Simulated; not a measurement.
## Pressure against volume in Mg2ZnS3

The structure comes from a proposed guess, relaxed at this level; another structure or a mixture of phases may lie lower.

The calculation used an electronic-structure code, DFT PBE, scalar-relativistic, plane waves, PAW. Settings of the last relaxation (12-atom cell): 420 eV, 4×4×4 k points, Gaussian smearing of 0.02 eV, no spin polarisation.

```
CELL_PARAMETERS angstrom
5.97770 -3.45034 0.00000
5.97770 3.45034 0.00000
0.00000 0.00000 6.43418
ATOMIC_POSITIONS crystal
Mg 0.16627 0.50358 0.00374
Mg 0.49642 0.83373 0.00374
Mg 0.83373 0.49642 0.50374
Mg 0.50358 0.16627 0.50374
Zn 0.83664 0.16336 0.00484
Zn 0.16336 0.83664 0.50484
S 0.15585 0.84415 0.87303
S 0.50998 0.16690 0.88732
S 0.83310 0.49002 0.88732
S 0.84415 0.15585 0.37303
S 0.16690 0.50998 0.38732
S 0.49002 0.83310 0.38732
```

The cell was set to several volumes, with shape and atoms relaxed at each where symmetry leaves them free. Pressure is positive in compression, and energies count from the lowest row.

```tsv
row	V (Å³/atom)	P (GPa)	ΔE (meV/atom)	gap on mesh (eV)
1	19.464	9.93	73.7	3.58
2	20.127	?	?	?
3	20.791	4.19	16.5	3.26
4	21.454	1.94	3.9	3.11
5	22.118	0.01	0.0	2.97
6	22.781	-1.65	3.5	2.83
7	23.445	-3.06	13.3	2.69
8	24.329	-4.64	34.7	2.53
```

**Question.** Find B = −V·ΔP/ΔV from rows 4 and 6 and from rows 1 and 3, and from the two its slope B′ and its value B0 at zero pressure.

**Answer.** Rows 4 and 6 give −(21.454 + 22.781)/2 × (-1.65 − (1.94))/(22.781 − 21.454) = 59.8 GPa at a mean pressure of 0.15 GPa. Rows 1 and 3 give −(19.464 + 20.791)/2 × (4.19 − (9.93))/(20.791 − 19.464) = 87.1 GPa at a mean pressure of 7.06 GPa. So B′ = (87.1 − 59.8)/(7.06 − (0.15)) = 3.95 and B0 = 59.8 − 3.95 × (0.15) = 59.2 GPa. A third-order Birch–Murnaghan fit to all the energies gives B0 = 59.4 GPa and B′ = 4.2.

**Question.** Estimate the pressure and energy of row 2.

**Answer.** From row 5, V0 = 22.118 × (1 + (0.01)/59.2) = 22.122 Å³/atom. Murnaghan's form P = (B0/B′)·[(V0/V)^B′ − 1] gives (59.2/3.95) × [(22.122/20.127)^3.95 − 1] = 6.78 GPa; the computed pressure is 6.83 GPa, so the estimate is off by -0.05 GPa. The work of compression from row 3, with the mean of the two pressures, gives ΔE = 16.5 + (6.78 + 4.19)/2 × (20.791 − 20.127)/160.2 × 1000 = 39.2 meV/atom (1 eV/Å³ = 160.2 GPa); the computed value is 39.2 meV/atom.

**Question.** Fit the gap against pressure through the other rows and estimate it at the computed pressure of row 2.

**Answer.** Over the 7 rows the mean pressure is 0.9600 GPa and the mean gap is 2.996 eV. The sums of products of deviations are S_xx = 147.1 and S_xy = 10.5, so the slope is 10.5/147.1 = 0.07138 (r = 0.99, rms misfit 0.04 eV). At 6.83 GPa the line gives 2.996 + (0.07138) × (6.83 − 0.9600) = 3.42 eV. The computed value is 3.42 eV, so the line is off by 0.00 eV, less than the largest miss among the fitted rows (0.07 eV).

Kohn–Sham gaps at this level usually fall short of measured ones. All volumes keep the k mesh of the relaxed cell. A later test with randomly moved atoms came back to the same energy, though modes that don't fit the test's cell weren't probed.

Wall times with 12 atoms in the input, where recorded: PBE cell relaxation (2 runs), 20 to 66 s each; PBE fixed-volume relaxation (7 runs), 45 s to 1.8 min each. They ran on one thread of Intel Xeon Platinum 8375C (Ice Lake). Launch command: `dft run input.yaml --threads 1 --pin off --max-ram 2560MiB --backend cpu --events-out ev --progress --plain --runs-dir out`. This isn't a like-for-like benchmark. The hosts were shared with other jobs. The program was a development build.
